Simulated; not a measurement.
Computed with DFT PBE, scalar-relativistic, plane waves, PAW. Settings: cutoff 420 eV, Γ-centred meshes spaced at most about 0.3 Å⁻¹, and about 0.25 Å⁻¹ or finer for metals (2π included), Gaussian smearing. No spin polarisation.

Each guess is relaxed in cell and atoms at zero pressure, on a coarse mesh first where it starts far from rest and then on a converged one. The steps can't lower the symmetry of the start, but it can rise. Energies are static (0 K, no zero-point motion).

Two unrelaxed guesses for SiB₂:

Guess 1.

```cif
data_structure
_symmetry_space_group_name_H-M 'Fm-3m'
_symmetry_Int_Tables_number 225
_cell_length_a 5.1482
_cell_length_b 5.1482
_cell_length_c 5.1482
_cell_angle_alpha 90.000
_cell_angle_beta 90.000
_cell_angle_gamma 90.000
_cell_volume 136.45
loop_
_atom_site_label
_atom_site_type_symbol
_atom_site_symmetry_multiplicity
_atom_site_Wyckoff_symbol
_atom_site_fract_x
_atom_site_fract_y
_atom_site_fract_z
_atom_site_occupancy
Si1 Si 4 a 0.00000 0.00000 0.00000 1
B1 B 8 c 0.25000 0.75000 0.75000 1
```

Guess 2.

```cif
data_structure
_symmetry_space_group_name_H-M 'P4/mmm'
_symmetry_Int_Tables_number 123
_cell_length_a 3.0258
_cell_length_b 3.0258
_cell_length_c 3.3174
_cell_angle_alpha 90.000
_cell_angle_beta 90.000
_cell_angle_gamma 90.000
_cell_volume 30.37
loop_
_atom_site_label
_atom_site_type_symbol
_atom_site_symmetry_multiplicity
_atom_site_Wyckoff_symbol
_atom_site_fract_x
_atom_site_fract_y
_atom_site_fract_z
_atom_site_occupancy
Si1 Si 1 b 0.00000 0.00000 0.50000 1
B1 B 2 h 0.50000 0.50000 0.78196 1
```

Question: Which guess leads to the lower structure, and by how much?

Answer: Guess 2 ends lower, by 0.35 eV/atom. Guess 1: Fm-3m at 11.4 Å³/atom → Fm-3m (fluorite type) at 9.7 Å³/atom; Guess 2: P4/mmm at 10.1 Å³/atom → P4/mmm at 10.0 Å³/atom. Counting B atoms around Si (those within 1.25 times the shortest such distance or 1.15 times the sum of covalent radii; the shortest distance is added where it is long for a bond), the end of guess 1 has Si 8 and the end of guess 2 has Si 8 from 2.3 Å. The end of guess 2 holds B–B chains (shortest 1.60 Å); in the end of guess 1 the shortest B–B distance is 2.44 Å. End of guess 1. Conventional cell: a = 4.875 Å. Si is surrounded by 8 B at 2.11 Å; around B lie 4 Si at 2.11 Å and 6 B at 2.44 Å. End of guess 2. Conventional cell: a = 3.055 Å, c = 3.217 Å. Around Si lie 8 B at 2.30 Å; around B lie 2 B at 1.60–1.62 Å and 4 Si at 2.30 Å.

Ends held by symmetry can be saddle points. Neither end is the lowest form computed: that has space group R3m (No. 160) and lies 278 meV/atom below the better end. Even the lowest of the cells shown lies +0.69 eV/atom against the elements. Some structure types and database cells were kept out of the candidates from the start, so a known form may be missing.
